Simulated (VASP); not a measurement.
Set up this calculation in VASP 6.6.1, as the native input.

* Task: relaxation of the atoms
* Functional: PBE
* Potentials or basis: VASP PAW PBE potentials, release 64 (Ba_sv, O)
* Cutoff: 520 eV
* k mesh: 7 × 5 × 1
* Occupations: gaussian, width 0.03 eV
* Spin: no spin polarisation
* Dipole correction: yes
* Further INCAR settings: ALGO = Fast; EDIFF = 1e-06; IBRION = 2; EDIFFG = -0.01; NSW = 90

The structure of BaO lies in POSCAR:

```
BaO
1.0
    3.9032294000      0.0000000000      0.0000000000
    0.0000000000      5.5200000000      0.0000000000
    0.0000000000      0.0000000000     21.8065000000
Ba O
5 5
Direct
    0.0000000000      0.0000000000      0.3210052000
    0.5000000000      0.5000000000      0.4105014600
    1.0000000000      1.0000000000      0.4999977100
    0.5000000000      0.5000000000      0.5894939600
    1.0000000000      1.0000000000      0.6789948000
    0.0000000000      0.5000000000      0.3210052000
    0.5000000000      0.0000000000      0.4105014600
    0.0000000000      0.5000000000      0.4999977100
    0.5000000000      0.0000000000      0.5894939600
    0.0000000000      0.5000000000      0.6789948000
```

The cell was built by a generator and needn't be a form met in nature.

These files were run (other wordings do the same):

INCAR

```
  ALGO = Fast
  DIPOL = 0.5 0.5 0.500
  EDIFF = 1E-6
  EDIFFG = -0.01
  ENCUT = 520
  GGA = PE
  IBRION = 2
  IDIPOL = 3
  ISIF = 2
  ISMEAR = 0
  KPAR = 4
  LASPH = True
  LCHARG = False
  LDIPOL = True
  LREAL = False
  LWAVE = False
  NELM = 120
  NSW = 90
  PREC = Accurate
  SIGMA = 0.03
```

KPOINTS

```
k-points
0
Gamma
  7 5 1
```

Potentials or basis: VASP PAW PBE potentials, release 64 (Ba_sv, O).

Run with:

```sh
$ cat potpaw_PBE.64/Ba_sv/POTCAR potpaw_PBE.64/O/POTCAR > POTCAR
$ mpirun -np 4 vasp_std > vasp.out
```

Results of the run:

```yaml
Energy_gained_by_relaxing: 41.1 meV/atom
Ionic_steps: 14
Largest_force_after_relaxing: 0.008 eV/Å
Band_gap_on_the_k_mesh: 1.38 eV, indirect (least direct gap 1.40 eV)
```

Caveat: spin-orbit coupling is left out, which moves the levels of the heavy elements.

Wall time 19 min on 4 MPI ranks on Intel(R) Xeon(R) 6975P-C (Granite Rapids), on a shared host, peak memory 0.65 GiB a rank.
